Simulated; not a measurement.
# Ti2O: a two-dimensional layer, part 2 of 2

What shape and bands does Ti2O as a T1 sheet take? The runs shown use LAPW, norm-conserving and crystal datasets. Companion runs by PAW are cited. Its runs: the reference run (LAPW, norm-conserving and crystal datasets); cell and atoms relaxed in the plane (LAPW); field of 0.2 V/Å along the normal (LAPW); plane scaled by 1.03 (LAPW).

DFT PBE; a cell built from a prototype (T1 sheet), not taken from measurement. «Crystal datasets» are all-electron PAW datasets made for this crystal. Earlier steps stand in the parts before.

### Step 7. The relaxed sheet, crystal datasets

input.yaml

```yaml
crystal:
  lattice:
    - [2.9926727614, 0.0, 0.0]
    - [-1.4963363807, 2.5917306366, 0.0]
    - [0.0, 0.0, 18.3257]
  atoms:
    - { symbol: O, position: [0.0, 0.0, 0.5] }
    - { symbol: Ti, position: [0.3333333333, 0.6666666667, 0.5634542307] }
    - { symbol: Ti, position: [0.6666666667, 0.3333333333, 0.4365457693] }
kpoints:
  mp_grid: { grid: [18, 18, 1] }
scf:
  occupations: { method: fermi_dirac, width: 0.03 }
hamiltonian:
  xc: pbe
  pseudopotentials: { kind: all_electron, datasets: crystal }
output:
  forces: true
  stress: true
  eigenvalues: true
  efg: { contact_densities: true }
efield:
  axis: 3
  amplitude: 0
  dipole_correction: true
```

Command:

```console
$ dft run input.yaml --threads 1 --pin off --max-ram 3584MiB --backend cpu --events-out ev --progress --plain --runs-dir out
```

What it wrote:

```text
hamiltonian.pseudopotentials.datasets: crystal makes datasets for this crystal and solves the spheres of its atoms anew in each pass: cutoff 380.0 eV, the density's 1520.0 eV; for an error of 0.50 meV an atom under PBE, 1.5 meV for the cell; an energy difference from a run of another recipe may be off by several times the error for the cell, under r2SCAN by more, where some 0.1 meV an atom stays at smaller errors; O in spheres of 0.990 Å, 6 of its electrons in bands; Ti in spheres of 1.085 Å, 12 of its electrons in bands
band count auto-derived: 25 (N_el = 30.0; filled up to band 15; 19 by the electrons, moments and atoms)
Engine: dft
Pseudopotentials: kind: all_electron
Pseudopotential: O, paw, valence charge 6, recommended cutoff 380 eV (normal), Koelling and Harmon's equation, gaussian nucleus
Pseudopotential: Ti, paw, valence charge 12, recommended cutoff 380 eV (normal), Koelling and Harmon's equation, gaussian nucleus
Functional definition: PBE
  parameter kappa = 0.804
  parameter beta = 0.06672455060314922
  exchange = pbe_x(kappa = kappa, mu = beta*pi^2/3)
  correlation = pbe_c(beta = beta)
Crystal: 3 atoms, lattice volume = 142.138 Å³
Basis set: ecut = 380 eV, 2411 PW (Γ), exchange–correlation on 40×40×240 points (8 copies of the dense FFT grid, shifted against one another)
Bands: 25, of which v1, the nominal top of the filled ones, is band 15 counted from 1 (14 counted from 0)
Symmetry: 6 space group operations
k-points: 37 of 324 (time reversal used)
Non-local potential: O, projectors of the file, l = 0: 1, l = 1: 2
Non-local potential: Ti, projectors of the file, l = 0: 2, l = 1: 2, l = 2: 2
PAW form: soft (Blöchl's): semilocal exchange-correlation on the pseudo side does not see the compensation charge
PAW one-centre angular grid: O, 110 points (default); XC on its mesh's 1941 points in the sphere
PAW one-centre angular grid: Ti, 590 points (default); XC on its mesh's 1873 points in the sphere
Initial density: superposition of atomic densities (neutral atoms: chi_scale 0, normalization atom)
Initial wavefunctions: pseudopotential atomic-orbital guess
Functional: x = pbe(κ = 0.804, μ = 0.2195149727645171), c = pbe(β = 0.06672455060314922)
iter 1 solved again at ethr=3.31e-2 eV; its pass at ethr=1.00e-1 eV (dr2=9.92e0 eV) is discarded
SCF iter   1: F=—  HF=-48517.148614 eV  |F-HF|=—  |Δ(HF+E_count)|=         —  Δρ=6.59e-2  dr2=1.03e1  ethr=3.31e-2  p=0.000 e·Å  D=7.22e-14 V/Å  ΔV_dip=-0.00 eV  dr2_dipole=8.57e-10  V_vac-E_F(+/−)=7.08/7.08 eV  ⟨swp⟩=2.1  Hψ=4791  notcnv=0
efield: sawtooth ramp at fractional position 0.9500 (placed from the atoms, in the widest stretch of the axis that holds none; the zero of the levels goes with the place), width 0.1000; the density the first Hamiltonian is built on has a dipole p = 0.000 e·Å; the dipole correction subtracts the counter field D = 7.22e-14 V/Å, which shifts the + side's vacuum level by -0.00 eV against the − side's; the planar-averaged density in the ramp window peaks in size at 1.2e-7 e/Å³
preconditioner: auto → LDOS  [metal: Δε(μ)=0.019 eV  Ē_g=8.325 eV  σ=0.030 eV  W_gap=0.15  n_scr=12 (ndim 8)  ℏωp=10.8 eV  f_vac=0.618  D(μ)=4.50/eV (n_scr^D=12)  β→1.0]
iter 2 solved again at ethr=2.53e-3 eV; its pass at ethr=3.31e-2 eV (dr2=7.60e-1 eV) is discarded
SCF iter   2: F=—  HF=-48515.210995 eV  |F-HF|=—  |Δ(HF+E_count)|=    1.94e0  Δρ=3.35e-2  dr2=7.65e-1  ethr=2.53e-3  p=0.000 e·Å  D=1.35e-4 V/Å  ΔV_dip=-0.00 eV  dr2_dipole=5.20e-7  V_vac-E_F(+/−)=5.15/5.15 eV  ⟨swp⟩=3.3  Hψ=4088  notcnv=0  defer=31
SCF iter   3: F=—  HF=-48515.252784 eV  |F-HF|=—  |Δ(HF+E_count)|=   4.18e-2  Δρ=1.13e-2  dr2=1.95e-1  ethr=2.53e-3  p=0.000 e·Å  D=2.09e-5 V/Å  ΔV_dip=-0.00 eV  dr2_dipole=1.53e-9  V_vac-E_F(+/−)=5.13/5.13 eV  ⟨swp⟩=3.3  Hψ=2283  notcnv=0  defer=3
SCF iter   4: F=—  HF=-48515.241852 eV  |F-HF|=—  |Δ(HF+E_count)|=   1.09e-2  Δρ=2.39e-3  dr2=1.46e-2  ethr=6.50e-4  p=0.000 e·Å  D=1.81e-5 V/Å  ΔV_dip=-0.00 eV  dr2_dipole=5.18e-9  V_vac-E_F(+/−)=4.90/4.90 eV  ⟨swp⟩=3.9  Hψ=2620  notcnv=0  defer=1
SCF iter   5: F=—  HF=-48515.243934 eV  |F-HF|=—  |Δ(HF+E_count)|=   2.08e-3  Δρ=1.09e-3  dr2=1.15e-3  ethr=4.86e-5  p=0.000 e·Å  D=6.76e-6 V/Å  ΔV_dip=-0.00 eV  dr2_dipole=6.71e-10  V_vac-E_F(+/−)=4.78/4.78 eV  ⟨swp⟩=4.5  Hψ=2267  notcnv=0  defer=14
SCF iter   6: F=—  HF=-48515.244239 eV  |F-HF|=—  |Δ(HF+E_count)|=   3.06e-4  Δρ=4.49e-4  dr2=2.81e-4  ethr=3.84e-6  p=0.000 e·Å  D=1.35e-6 V/Å  ΔV_dip=-0.00 eV  dr2_dipole=2.13e-9  V_vac-E_F(+/−)=4.75/4.75 eV  ⟨swp⟩=3.2  Hψ=2251  notcnv=0  defer=1
SCF iter   7: F=—  HF=-48515.244257 eV  |F-HF|=—  |Δ(HF+E_count)|=   1.71e-5  Δρ=1.84e-4  dr2=3.44e-5  ethr=9.38e-7  p=0.000 e·Å  D=1.19e-6 V/Å  ΔV_dip=-0.00 eV  dr2_dipole=1.86e-11  V_vac-E_F(+/−)=4.73/4.73 eV  ⟨swp⟩=3.0  Hψ=1643  notcnv=0  defer=1
SCF iter   8: F=—  HF=-48515.244308 eV  |F-HF|=—  |Δ(HF+E_count)|=   5.19e-5  Δρ=4.33e-5  dr2=1.90e-6  ethr=1.15e-7  p=0.000 e·Å  D=3.41e-8 V/Å  ΔV_dip=-0.00 eV  dr2_dipole=8.51e-12  V_vac-E_F(+/−)=4.72/4.72 eV  ⟨swp⟩=3.1  Hψ=1661  notcnv=0  defer=1
SCF iter   9: F=—  HF=-48515.244311 eV  |F-HF|=—  |Δ(HF+E_count)|=   2.19e-6  Δρ=1.16e-5  dr2=1.68e-7  ethr=6.33e-9  p=-0.000 e·Å  D=-8.06e-9 V/Å  ΔV_dip=0.00 eV  dr2_dipole=8.93e-15  V_vac-E_F(+/−)=4.72/4.72 eV  ⟨swp⟩=3.1  Hψ=1853  notcnv=0  defer=1
SCF iter  10: F=—  HF=-48515.244311 eV  |F-HF|=—  |Δ(HF+E_count)|=   3.90e-7  Δρ=2.94e-6  dr2=9.65e-9  ethr=5.61e-10  p=0.000 e·Å  D=1.31e-8 V/Å  ΔV_dip=-0.00 eV  dr2_dipole=3.20e-13  V_vac-E_F(+/−)=4.72/4.72 eV  ⟨swp⟩=3.1  Hψ=1635  notcnv=0
SCF iter  11: F=-48515.244319 eV  HF=-48515.244318 eV  |F-HF|=1.04e-7  |Δ(HF+E_count)|=   7.38e-6  Δρ=1.00e-5  dr2=1.29e-8  ethr=3.22e-11  p=-0.000 e·Å  D=-2.70e-9 V/Å  ΔV_dip=0.00 eV  dr2_dipole=2.80e-14  V_vac-E_F(+/−)=4.72/4.72 eV  ⟨swp⟩=3.3  Hψ=2089  notcnv=0
SCF 1 converged in 11 iterations: F = -48515.244316 eV  dr2 = 1.29e-8
  Residual-converged pass: ⟨swp⟩=3.0  Hψ=1508  notcnv=0  max |occ|·‖R‖ = 6.4e-6 eV (tolerance 6.5e-6 eV)  dr2=1.29e-8  dr2_onsite=3.77e-9  max |Δocc| = 9.5e-10
SCF converged after 11 iterations
Free energy (F): -48515.244316 eV
Harris-Foulkes:  -48515.244315 eV  (|F-HF|=1.04e-7)
Internal energy: -48515.232395 eV  (E = F + TS)
E sigma→0 (E₀):  -48515.238356 eV
Entropy (-TS):   -0.011920 eV (-3.973 meV/atom)
Past the cutoff: the bands carry plane waves up to 1.75 times it, of which those up to 1.5 times it add -0.000236 eV an atom, each by itself; the spheres take 0.000232 eV an atom off the energy for waves past 1.75 times it
By the cutoff:   a pressure is off by up to 0.005 GPa (1.2 times the spheres' own share and the shells' term, over an atom's volume, and 0.004 GPa: a bound that held against runs at twice the plane waves)
Past the cutoffs: a stress includes 0.0009 GPa for waves and charges beyond them, in addition to the slope of what the spheres take
In the spheres:  the bands' charges fall short by 3.7e-7 e at most (sound up to 1e-3)
Fermi energy:    0.715088 eV
Dipole field:    D = 0.000000 V/Å  (p = 0.000000 e·Å, saw-weighted, corrected)
Work function:   Φ+ = 4.7212 eV   Φ− = 4.7212 eV
Levels:          The Fermi level and band energies are counted from a zero that moves with the ramp; work functions are not
--- Per-component energies (eV) ---
  The terms above E_closure are by the made datasets' own strengths, without shells solved beside the bands.
--- Forces (eV/Å), atoms counted from 1 ---
  atom   1  O      0.00000000     0.00000000     0.00000024
  atom   2  Ti     0.00000000    -0.00000000     0.01696509
  atom   3  Ti    -0.00000000     0.00000000    -0.01696516
  max |Σ_I F_I| component: 1.74e-7 eV/Å
--- Stress (GPa, compression-positive) ---
        0.002348       0.000000      -0.000000
        0.000000       0.002348       0.000000
       -0.000000       0.000000       0.044454
  P = ⅓ Tr σ = 0.0164 GPa (0.164 kbar)
--- PAW observables at the nuclei: V_zz in 10²¹ V/m², potentials from the cell's mean, atoms counted from 1 ---
  atom   1  O  V_zz =    -1.605242   η = 0.0000   by run symmetry: allowed
            electrostatic potential = -611.287490 V   contact ρ = 2157.935015 e/Å³
  atom   2  Ti V_zz =    +4.244639   η = 0.0000   by run symmetry: allowed
            electrostatic potential = -2517.417253 V   contact ρ = 56829.655693 e/Å³
  atom   3  Ti V_zz =    +4.244639   η = 0.0000   by run symmetry: allowed
            electrostatic potential = -2517.417253 V   contact ρ = 56829.655690 e/Å³
--- Band table (eV; the first three rows and the last of 37) ---
  k-point 0: bands = ["-56.6887", "-56.6102", "-33.3507", "-32.8533", "-32.6967", "-32.6967", "-32.6532", "-32.6532", "-20.9152", "-7.6183", "-6.3509", "-6.3509", "-1.3454", "0.0957", "0.5516", "0.8475", "0.8475", "1.3324", "1.9281", "1.9281", "2.3288", "2.3288"]
  k-point 1: bands = ["-56.6863", "-56.6088", "-33.3462", "-32.8553", "-32.7099", "-32.7018", "-32.6657", "-32.6542", "-20.9039", "-7.5785", "-6.4215", "-6.3546", "-1.2529", "0.0515", "0.5805", "0.6299", "0.8938", "1.4651", "1.8918", "2.0107", "2.3507", "2.4117"]
  k-point 2: bands = ["-56.6792", "-56.6049", "-33.3336", "-32.8637", "-32.7460", "-32.7158", "-32.7005", "-32.6580", "-20.8717", "-7.4668", "-6.6113", "-6.3659", "-1.0084", "-0.0600", "0.2684", "0.7014", "1.0255", "1.6247", "1.8634", "1.9697", "2.5770", "2.6598"]
  k-point 36: bands = ["-56.5778", "-56.5778", "-33.1652", "-33.0995", "-33.0995", "-32.9185", "-32.8427", "-32.8427", "-20.5537", "-7.3776", "-7.3776", "-6.5568", "0.0786", "0.0786", "0.2337", "1.2069", "1.8820", "1.8820", "2.8970", "2.8970", "3.3800", "4.3800"]
```

Wall time 29 s (1 thread of Intel Xeon 6975P-C (Granite Rapids), shared host); peak memory 1 GiB.

This run gives: no gap; largest force 0.017 eV/Å; Vzz O1 -1.61 (η = 0.00), Ti2 4.24 (η = 0.00) (10²¹ V/m²); work function 4.72 eV.

### Step 8. All runs together

The PAW rows are taken from companion runs at the same settings.

| run | gap (eV) | work function (eV; upper / lower face where they differ) | time |
| --- | --- | --- | --- |
| Relaxed sheet, LAPW | none | 4.72 | 90 s |
| Field of 0.2 V/Å along the normal, LAPW | none | – | 74 s |
| Plane scaled by 1.03, LAPW | none | 4.68 | 61 s |
| Relaxed sheet, norm-conserving | none | 4.72 | 22 s |
| Relaxed sheet, crystal datasets | none | 4.72 | 29 s |
| Relaxed sheet, PAW | none | 4.72 | 8.9 s |
| Field of 0.2 V/Å along the normal, PAW | none | – | 9.7 s |
| Plane scaled by 1.03, PAW | none | 4.68 | 8 s |

### Step 9. Results

The summary covers parts 1 to 2.

| quantity | value |
| --- | --- |
| lattice a, b (LAPW) | 2.992, 2.992 Å |
| lattice a, b (PAW) | 2.993, 2.993 Å |
| thickness (LAPW) | 2.33 Å |
| thickness (PAW) | 2.33 Å |
| gap (LAPW) | none |
| work function (LAPW) | 4.72 eV |

In words: The sheet relaxes to a = 2.992 Å and is 2.33 Å thick between its outer nuclei (LAPW). Bands cross the Fermi level: the crystal is a metal at this level.
